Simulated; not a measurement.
**How well defined is a computed U? LaC$_{2}$ by linear response**

```
La C
1.0
    -1.96865    1.96865    3.28049
     1.96865   -1.96865    3.28049
     1.96865    1.96865   -3.28049
La C
1 2
Direct
  0.00000 0.00000 0.00000
  0.40134 0.40134 0.00000
  0.59866 0.59866 0.00000
```

Plane waves and PAW, scalar-relativistic (no spin–orbit coupling), 10×10×10 or 12×12×12 k-mesh, space group I4/mmm; spin: none. U acts on the La 4f shell and is computed by perturbation theory on the q mesh given, once or until it repeats.

Problem. What U results, and how much does the protocol matter?

Solution. 
```csv
k-mesh,functional,mode,start,q mesh,projectors,cutoff (eV),U (eV),occupation in the last response cycle,gap with U
10×10×10,PBE,one shot,U = 0,2×2×2,all electron orthogonalised atomic,420,La 4f: 3.87,0.21,zero (metallic on this mesh)
10×10×10,PBE,self-consistent,U = 0,2×2×2,all electron orthogonalised atomic,420,La 4f: 2.93,0.13,zero (metallic on this mesh)
12×12×12,PBE,one shot,U = 0,3×3×3,all electron orthogonalised atomic,420,La 4f: 4.07,0.21,zero (metallic on this mesh)
10×10×10,r2SCAN,one shot,U = 0,2×2×2,all electron orthogonalised atomic,500,La 4f: 3.71,0.19,zero (metallic on this mesh)
10×10×10,PBE,one shot,U = 0,2×2×2,orthogonalised atomic,420,La 4f: 3.40,0.24,zero (metallic on this mesh)
```

U is the difference of the inverse responses of the shell's occupation to a shift of its level, χ0⁻¹ − χ⁻¹. For the run that gives 3.40 eV: 1/(-0.1078) − 1/(-0.07884) = -9.28 + 12.68 = 3.40 eV. χ0 is the response at fixed potentials; the self-consistent χ is smaller in size, because the electrons' repulsion opposes the change. With all else alike, changing the projectors from all electron orthogonalised atomic to orthogonalised atomic moves U by -0.47 eV; changing the mode from one shot to self-consistent moves U by -0.94 eV. The values for La 4f spread over 1.1 eV, so a U holds for its own projectors and protocol alone.

Caveats: a nearly full, half-full or empty shell responds weakly, so its U is sensitive; a shell that carries U holds about half an electron or less, so its U is sensitive to the projectors and mainly moves empty levels; filled bands differ between k-points; the q mesh was changed only together with the k-mesh, which moved U by 0.20 eV.

Timing: 5 timed runs behind this (inputs of 3 atoms) needed 15 to 84 s of wall time each (median 32 s), on 4 threads of Intel Xeon 6975P-C (Granite Rapids). Launch command: `dft run input.yaml --threads 4 --pin off --max-ram 6144MiB --backend cpu --events-out ev --progress --plain --runs-dir out`. The hosts were shared, and the program was a development build.
